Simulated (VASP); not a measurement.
Input of a VASP 6.6.1 run:

The input POSCAR:

```
AlInAs2
1.0
    4.1607941820      0.0000000000      0.0000000000
    0.0000000000      4.1607941820      0.0000000000
    0.0000000000      0.0000000000      5.8893366359
Al As In
1 2 1
Direct
    0.0000000000      0.0000000000      0.0000000000
    0.0000000000      0.5000000000      0.2285316919
    0.5000000000      0.0000000000      0.7714683081
    0.5000000000      0.5000000000      0.5000000000
```

INCAR.step1

```
PREC = Accurate ; ENCUT = 520
ISMEAR = -1 ; SIGMA = 0.02
LREAL = False ; LASPH = True
NELM = 100 ; NBANDS = 21
GGA = PE ; ALGO = Normal
EDIFF = 1E-4 ; LWAVE = True
LCHARG = False
```

Contents of INCAR.step2:

```
PREC = Accurate ; ENCUT = 520
EDIFF = 1E-6 ; ISMEAR = -1
SIGMA = 0.02 ; LREAL = False
LASPH = True ; NELM = 100
ALGO = Normal ; ISIF = 2
LWAVE = False ; LCHARG = False
METAGGA = R2SCAN ; LMIXTAU = True
NBANDS = 21 ; ISTART = 1
```

File KPOINTS:

```
regular mesh
0
Gamma
  6 6 4
```

Potentials or basis: VASP PAW PBE potentials, release 64 (Al, As, In_d).

The run is started by

```console
$ cat potpaw_PBE.64/Al/POTCAR potpaw_PBE.64/As/POTCAR potpaw_PBE.64/In_d/POTCAR > POTCAR
$ cp INCAR.step1 INCAR
$ mpirun -np 1 vasp_std > vasp.out
$ cp INCAR.step2 INCAR
$ mpirun -np 1 vasp_std > vasp.out
```

**Question.** Estimate the pressure.

**Answer.** 0.0 GPa.

**Question.** Predict the band gap on the k mesh.

**Answer.** 1.20 eV, direct.

**Question.** Estimate the largest force.

**Answer.** 0.012 eV/Å.

Forces in eV/Å, atoms in the order of the input:
```
Al   0.000  0.000  0.000
As   0.000  0.000 -0.012
As   0.000  0.000  0.012
In   0.000  0.000  0.000
```

Caveat: the PAW data sets were made with another functional, which shifts forces and pressure a little; spin-orbit coupling is left out, which moves the levels of the heavy elements. r2SCAN opens gaps a little over a GGA but as a rule still falls short of measured ones.

The r2SCAN single point behind this (4 atoms in its input) took 96 s of wall time on one MPI rank of Intel Xeon 6975P-C (Granite Rapids). The host was shared with other jobs, which can slow a run.
